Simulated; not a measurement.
Level of theory: DFT PBE, scalar-relativistic, plane waves, PAW. All cells share a 420 eV cutoff and Γ-centred k meshes spaced at most about 0.3 Å⁻¹ (about 0.25 or finer for metals, 2π included). No spin polarisation in the final relaxations.

These are static total energies at zero pressure. All come from trial cells, and lower structures may exist.

Question: These unrelaxed guesses for Ge5F are each relaxed within their symmetry. Order them by the energy at which they end, lowest first.
1.

Space group F-43m (No. 216). a = 7.516 Å, b = 7.516 Å, c = 7.516 Å, α = 90.00°, β = 90.00°, γ = 90.00°
| atom | site | symmetry | x | y | z |
| --- | --- | --- | --- | --- | --- |
| Ge | 4c | -43m | 0.2500 | 0.2500 | 0.2500 |
| Ge | 16e | .3m | 0.6241 | 0.1241 | 0.1241 |
| F | 4a | -43m | 0.0000 | 0.0000 | 0.0000 |

2.

Space group P6/mmm (No. 191). a = 4.696 Å, b = 4.696 Å, c = 7.001 Å, α = 90.00°, β = 90.00°, γ = 120.00°
```json
{"atom": "Ge", "site": "4h", "symmetry": "3m.", "x": "0.3333", "y": "0.6667", "z": "0.3328"}
{"atom": "Ge", "site": "1b", "symmetry": "6/mmm", "x": "0.0000", "y": "0.0000", "z": "0.5000"}
{"atom": "F", "site": "1a", "symmetry": "6/mmm", "x": "0.0000", "y": "0.0000", "z": "0.0000"}
```

3.

Space group P6/mmm (No. 191). a = 5.425 Å, b = 5.425 Å, c = 4.369 Å, α = 90.00°, β = 90.00°, γ = 120.00°
```tsv
atom	site	symmetry	x	y	z
Ge	3g	mmm	0.0000	0.5000	0.5000
Ge	2c	-6m2	0.3333	0.6667	0.0000
F	1a	6/mmm	0.0000	0.0000	0.0000
```

4.

Space group P-62m (No. 189). a = 5.062 Å, b = 5.062 Å, c = 4.721 Å, α = 90.00°, β = 90.00°, γ = 120.00°
| atom | site | symmetry | x | y | z |
| --- | --- | --- | --- | --- | --- |
| Ge | 3g | m2m | 0.6600 | 0.0000 | 0.5000 |
| Ge | 2c | -6.. | 0.6667 | 0.3333 | 0.0000 |
| F | 1a | -62m | 0.0000 | 0.0000 | 0.0000 |

Answer: 2 (ends in P6/mmm, 0 meV/atom), 4 (ends in P-62m, 40 meV/atom), 3 (ends in P6/mmm, 149 meV/atom), 1 (ends in F-43m, 195 meV/atom).

A magnetic state wasn't ruled out in cells without spin, among them F-43m. Cells relaxed within their symmetry can be saddle points. Some types were kept out of the candidates beforehand, so the set may lack a known form.

Run times: 4 of the runs behind this (PBE cell relaxation; inputs of 6 atoms) needed 31 s to 2.8 min of wall time each, on one thread of Intel Xeon Platinum 8488C (Sapphire Rapids). Launch command: `dft run input.yaml --threads 1 --pin off --max-ram 2560MiB --backend cpu --events-out ev --progress --plain --runs-dir out`. The hosts were shared, and the program was a development build.
